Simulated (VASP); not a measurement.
## VASP 6.6.1 run: YN

INCAR

```
NSW = 40
LREAL = Auto
ISMEAR = -1
LCHARG = .FALSE.
ISIF = 3
GGA = PE
PSTRESS = 200
SIGMA = 0.02
EDIFF = 1E-7
NELM = 75
PREC = Accurate
ENCUT = 600
EDIFFG = -5E-3
LASPH = .TRUE.
IBRION = 2
LWAVE = .FALSE.
NBANDS = 15
```

KPOINTS

```
KPOINTS created by Atomic Simulation Environment
0
Gamma
8 8 8
0 0 0
```

POSCAR

```
Y  N
 1.0000000000000000
     0.0000000000000000    2.6174339999999998    2.6174339999999998
     2.6174339999999998    0.0000000000000000    2.6174339999999998
     2.6174339999999998    2.6174339999999998    0.0000000000000000
 Y   N
   1   1
Cartesian
  0.0000000000000000  0.0000000000000000  0.0000000000000000
  2.6174339999999998  2.6174339999999998  2.6174339999999998
```

The recommended PBE PAW datasets give the neutral cell 16 valence electrons.

Command

```
mpirun -np 1 vasp_std
```

OSZICAR

```
N       E                     dE             d eps       ncg     rms          rms(c)
DAV:   1     0.560134974290E+02    0.56013E+02   -0.90332E+03   870   0.117E+03
DAV:   2    -0.179392689628E+02   -0.73953E+02   -0.66674E+02  1225   0.233E+02
DAV:   3    -0.215408414096E+02   -0.36016E+01   -0.35732E+01  1148   0.444E+01
DAV:   4    -0.216202784043E+02   -0.79437E-01   -0.79420E-01  1040   0.612E+00
DAV:   5    -0.216215823238E+02   -0.13039E-02   -0.13039E-02  1066   0.682E-01    0.210E+01
DAV:   6    -0.182340583548E+02    0.33875E+01   -0.10430E+01   989   0.236E+01    0.254E+01
DAV:   7    -0.178088908760E+02    0.42517E+00   -0.74911E-01  1031   0.706E+00    0.183E+01
DAV:   8    -0.178413671341E+02   -0.32476E-01   -0.58171E-01  1087   0.654E+00    0.104E+01
DAV:   9    -0.177470235583E+02    0.94344E-01   -0.14261E-01   982   0.357E+00    0.201E+00
DAV:  10    -0.177464364157E+02    0.58714E-03   -0.12912E-02  1003   0.103E+00    0.622E-01
...
DAV:   8    -0.180744500253E+02    0.20286E-07   -0.13896E-08   645   0.792E-04
  15 F= -.14747751E+02 E0= -.14747591E+02  d E =-.381618E-03
       N       E                     dE             d eps       ncg     rms          rms(c)
DAV:   1    -0.180730551006E+02    0.13949E-02   -0.31091E-04  1355   0.132E-01    0.478E-02
DAV:   2    -0.180730408538E+02    0.14247E-04   -0.22672E-05  1175   0.406E-02    0.220E-02
DAV:   3    -0.180730379991E+02    0.28547E-05   -0.10700E-05  1502   0.232E-02    0.211E-02
DAV:   4    -0.180730382200E+02   -0.22090E-06   -0.12618E-06  1280   0.849E-03    0.131E-02
DAV:   5    -0.180730392347E+02   -0.10147E-05   -0.38966E-07  1327   0.433E-03    0.147E-03
DAV:   6    -0.180730392803E+02   -0.45591E-07   -0.12463E-07  1108   0.211E-03
  16 F= -.14747755E+02 E0= -.14747594E+02  d E =-.385338E-03
```

From OUTCAR

```
k-points           NKPTS =     29   k-points in BZ     NKDIM =     29   number of bands    NBANDS=     15

   NELECT =      16.0000    total number of electrons

   dimension x,y,z NGX =    30 NGY =   30 NGZ =   30
   dimension x,y,z NGXF=    60 NGYF=   60 NGZF=   60

  energy-cutoff  :      600.00
  volume of cell :       26.64
      direct lattice vectors                 reciprocal lattice vectors
     0.000000000  2.370426374  2.370426374    -0.210932516  0.210932516  0.210932516
     2.370426374  0.000000000  2.370426374     0.210932516 -0.210932516  0.210932516
     2.370426374  2.370426374 -0.000000000     0.210932516  0.210932516 -0.210932516

 k-points in reciprocal lattice and weights: KPOINTS created by Atomic Simulation Env
   0.00000000  0.00000000  0.00000000       0.002
   0.12500000  0.00000000  0.00000000       0.016
   0.25000000  0.00000000  0.00000000       0.016
   0.37500000  0.00000000  0.00000000       0.016
   0.50000000  0.00000000  0.00000000       0.008
   0.12500000  0.12500000  0.00000000       0.012
   0.25000000  0.12500000  0.00000000       0.047
   0.37500000  0.12500000  0.00000000       0.047
   ...

 E-fermi :   4.7302

 k-point     1 :       0.0000    0.0000    0.0000
  band No.  band energies     occupation
      1     -35.7220      2.00000
      2     -15.2701      2.00000
      3     -15.2701      2.00000
      4     -15.2701      2.00000
      5      -8.4216      2.00000
      6       4.7246      1.13789
      7       4.7246      1.13789
      8       4.7246      1.13788
      9       8.0011      0.00000
     10       8.0011      0.00000
     11       8.0011      0.00000
     12       9.7696      0.00000
     13      10.2204      0.00000
     14      10.2204      0.00000
     15      15.8518      0.00000

 k-point     2 :       0.1250    0.0000    0.0000
  band No.  band energies     occupation
      1     -35.6961      2.00000
      2     -15.5438      2.00000
      3     -15.2860      2.00000
      4     -15.2860      2.00000
      5      -8.0737      2.00000
      6       3.7891      2.00000
      7       4.1604      2.00000
      8       4.1604      2.00000
      9       8.1390      0.00000
     10       8.4177      0.00000
     11       8.4177      0.00000
     12      10.6145      0.00000
     13      11.0861      0.00000
     14      11.0861      0.00000
     15      16.9563      0.00000

 k-point     3 :       0.2500    0.0000    0.0000
  band No.  band energies     occupation
      1     -35.6327      2.00000
      2     -16.1271      2.00000
      3     -15.3240      2.00000
      4     -15.3240      2.00000
      5      -7.2902      2.00000
      6       2.1697      2.00000
      7       3.1881      2.00000
      8       3.1881      2.00000
      9       8.6211      0.00000
     10       9.4934      0.00000
     11       9.4934      0.00000
     12      12.1680      0.00000
     13      12.9686      0.00000
     14      12.9686      0.00000
     15      19.2100      0.00000

 ...

  Total        3.3257653      3.3257653      3.3257653      0.0000000      0.0000000      0.0000000
  in kB      200.0289115    200.0289115    200.0289115      0.0000000      0.0000000      0.0000000
  external PRESSURE =       0.0289115 kB  Pullay stress =     200.0000000 kB

 POSITION                                       TOTAL-FORCE (eV/Angst)
 -----------------------------------------------------------------------------------
      0.00000      0.00000      0.00000        -0.000000     -0.000000      0.000000
      2.37043      2.37043      2.37043         0.000000      0.000000     -0.000000
 -----------------------------------------------------------------------------------
    total drift:                                0.000000      0.000000      0.000000

  FREE ENERGIE OF THE ION-ELECTRON SYSTEM (eV)
  ---------------------------------------------------
  free  energy   TOTEN  =       -18.0730392803 eV

  energy  without entropy=      -18.0727188259  energy(sigma->0) =      -18.07287905
```

```json
{"ionic step": "1", "ΔH (meV/atom)": "0.0", "volume (Å³)": "35.86", "largest force (eV/Å)": "0.000", "pressure (GPa)": "-20.64", "electronic steps": "16"}
{"ionic step": "2", "ΔH (meV/atom)": "1804.1", "volume (Å³)": "17.06", "largest force (eV/Å)": "0.000", "pressure (GPa)": "258.77", "electronic steps": "13"}
{"ionic step": "3", "ΔH (meV/atom)": "-722.4", "volume (Å³)": "27.77", "largest force (eV/Å)": "0.000", "pressure (GPa)": "10.83", "electronic steps": "14"}
{"ionic step": "4", "ΔH (meV/atom)": "-736.9", "volume (Å³)": "27.04", "largest force (eV/Å)": "0.000", "pressure (GPa)": "16.52", "electronic steps": "9"}
{"ionic step": "5", "ΔH (meV/atom)": "-739.1", "volume (Å³)": "26.63", "largest force (eV/Å)": "0.000", "pressure (GPa)": "20.08", "electronic steps": "10"}
{"ionic step": "6", "ΔH (meV/atom)": "-738.8", "volume (Å³)": "26.80", "largest force (eV/Å)": "0.000", "pressure (GPa)": "18.61", "electronic steps": "9"}
{"ionic step": "7", "ΔH (meV/atom)": "-738.8", "volume (Å³)": "26.79", "largest force (eV/Å)": "0.000", "pressure (GPa)": "18.69", "electronic steps": "6"}
{"ionic step": "10", "ΔH (meV/atom)": "-739.0", "volume (Å³)": "26.75", "largest force (eV/Å)": "0.000", "pressure (GPa)": "18.97", "electronic steps": "3"}
{"ionic step": "11", "ΔH (meV/atom)": "-739.0", "volume (Å³)": "26.75", "largest force (eV/Å)": "0.000", "pressure (GPa)": "19.01", "electronic steps": "4"}
{"ionic step": "12", "ΔH (meV/atom)": "-739.0", "volume (Å³)": "26.74", "largest force (eV/Å)": "0.000", "pressure (GPa)": "19.07", "electronic steps": "6"}
{"ionic step": "13", "ΔH (meV/atom)": "-739.0", "volume (Å³)": "26.73", "largest force (eV/Å)": "0.000", "pressure (GPa)": "19.19", "electronic steps": "6"}
{"ionic step": "14", "ΔH (meV/atom)": "-739.1", "volume (Å³)": "26.70", "largest force (eV/Å)": "0.000", "pressure (GPa)": "19.42", "electronic steps": "8"}
{"ionic step": "15", "ΔH (meV/atom)": "-739.1", "volume (Å³)": "26.65", "largest force (eV/Å)": "0.000", "pressure (GPa)": "19.90", "electronic steps": "8"}
{"ionic step": "16", "ΔH (meV/atom)": "-739.1", "volume (Å³)": "26.64", "largest force (eV/Å)": "0.000", "pressure (GPa)": "20.00", "electronic steps": "6"}
```

It converged. Results: relaxed cell vector lengths 3.352, 3.352, 3.352 Å; relaxed cell volume 26.64 Å³.

 The volume moved far on the plane waves of the start cell, so a restart from CONTCAR is due.

On sound settings the PBE relaxation ends at 29.48 Å³.

The run took about 8.5 min on one core of a shared host (Intel Xeon Platinum 8488C) and held 0.23 GiB at most.
